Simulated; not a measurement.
A crystal relaxed with r2SCAN has space group Pmm2 (No. 25) and a = 3.559 Å, b = 6.175 Å, c = 5.695 Å.

```json
{"atom": "Ge", "site": "2h", "x": "0.5000", "y": "0.2482", "z": "0.5414"}
{"atom": "Ge", "site": "1a", "x": "0.0000", "y": "0.0000", "z": "0.9502"}
{"atom": "Xx", "site": "1c", "x": "0.5000", "y": "0.0000", "z": "0.3850"}
{"atom": "Xx", "site": "2g", "x": "0.0000", "y": "0.2236", "z": "0.1363"}
{"atom": "Xx", "site": "2g", "x": "0.0000", "y": "0.2471", "z": "0.6592"}
{"atom": "Xx", "site": "1c", "x": "0.5000", "y": "0.0000", "z": "0.8366"}
{"atom": "Hf", "site": "1b", "x": "0.0000", "y": "0.5000", "z": "0.9777"}
{"atom": "Xx", "site": "1d", "x": "0.5000", "y": "0.5000", "z": "0.3641"}
{"atom": "Xx", "site": "1d", "x": "0.5000", "y": "0.5000", "z": "0.8127"}
```

With r2SCAN the valence top lies at S–Y (0.33 of the way from S) and the conduction bottom at Γ, 2.49 eV higher; the smallest vertical gap, at Γ, is 2.67 eV. The PBE gap is indirect, 1.90 eV (S–Y (0.30 of the way from S) to Γ), below the direct gap of 2.09 eV at Γ. Meshes: r2SCAN 8×4×4, PBE 8×4×4. r2SCAN's ε∞ is 4.3, 4.6 and 4.0 along x, y and z.

**Question.** Which element is Xx?
A. O
B. S
C. Te
D. Se

**Answer.** A. Xx is O: a 12-atom cell of HfGe₃O₈ built on tetragonal HfO2 (relaxed group Pmm2) (it has left that coordination). Ge is surrounded by 6 O at 1.77–2.28 Å; Ge is surrounded by 6 O at 1.74–2.25 Å; O is surrounded by 2 Ge at 1.77 Å; O is surrounded by 1 Ge at 1.74 Å and 1 Hf at 1.93 Å; O is surrounded by 3 Ge at 1.90–2.25 Å and 1 Hf at 2.39 Å; O is surrounded by 4 Ge at 1.89–2.28 Å; Hf is surrounded by 6 O at 1.93–2.39 Å; O is surrounded by 2 Ge at 1.85 Å (further sites aren't listed).

Note: simulated data, non-magnetic, for a generated structure that need not be the stable one.

No spin-orbit coupling is included; it can move band edges with weight on the heavy atoms by tenths of an eV.

Where an edge lies off the special points, it is a point of the mesh or the k point where a search put PBE's edge or least direct gap, reused for the other functionals, whose own edges may lie a little apart; PBE's own value is read along its path and can be a few hundredths of an eV high.

For a response run the program warns that the ground state's bands aren't all converged, so ε∞ carries an extra error.

Run times: 5 timed runs behind this (inputs of 12 atoms) needed 11 s to 4.5 min of wall time each (median 48 s), on one NVIDIA H100 GPU, with 2 threads of AMD EPYC 7R13 (Zen 3). For example: r2SCAN single point, 11 s; PBE band structure, 16 s; r2SCAN relaxation, 48 s; PBE relaxation, 4.5 min. The times give a sense of scale, and aren't a controlled comparison. The hosts were shared with other jobs. The program was a development build.
